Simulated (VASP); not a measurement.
Write the native input for VASP 6.6.1 that does the following.

```yaml
Task: single point
Functional: LDA
Potentials_or_basis: VASP PAW LDA potentials, release 64 (Pt, S)
Cutoff: 520 eV
k_mesh: 6 × 6 × 6
Occupations: gaussian, width 0.05 eV
Spin: collinear spin, ferromagnetic start
Starting_moments: "[0.5, 0.0] μB"
Hubbard_terms: Pt d U = 8 eV
Further_INCAR_settings: ALGO = Normal; EDIFF = 1e-06; NBANDS = 19
```

The structure of PtS lies in POSCAR:

```
PtS
1.0
    0.0000000000      2.8954083300      2.8954083300
    2.8954083300      0.0000000000      2.8954083300
    2.8954083300      2.8954083300      0.0000000000
Pt S
1 1
Direct
    0.0000000000      0.0000000000      0.0000000000
    0.2500000000      0.2500000000      0.2500000000
```

The cell comes from a database or a generator and needn't be the stable form of this composition.

One way to write it, as run:

INCAR

```
SYSTEM = PtS
PREC = Accurate
ENCUT = 520
EDIFF = 1E-6
ISMEAR = 0
SIGMA = 0.05
LREAL = .False.
LASPH = .True.
NELM = 80
ALGO = Normal
ISIF = 2
LWAVE = .False.
LCHARG = .False.
ISPIN = 2
MAGMOM = 0.5 0
LORBIT = 11
LMAXMIX = 4
LDAU = .True.
LDAUTYPE = 2
LDAUL = 2 -1
LDAUU = 8 0
LDAUJ = 0 0
LDAUPRINT = 1
NBANDS = 19
```

KPOINTS

```
Automatic mesh
0
Gamma
  6 6 6
  0 0 0
```

Potentials or basis: VASP PAW LDA potentials, release 64 (Pt, S).

Command:

```sh
$ cat potpaw_LDA.64/Pt/POTCAR potpaw_LDA.64/S/POTCAR > POTCAR
$ mpirun -np 1 vasp_std > vasp.out
```

It gave:

```json
{"Pressure": "-22.5 GPa", "Band gap on the k mesh": "none (metal or under the smearing width)", "Net moment": "0.00 μB per cell", "Valence electrons inside the program's atomic spheres": "Pt 9.67; S 3.45"}
```

Run time: 18 s on 1 thread of Intel(R) Xeon(R) Platinum 8559C (Emerald Rapids) (shared host), peak memory 0.16 GiB.
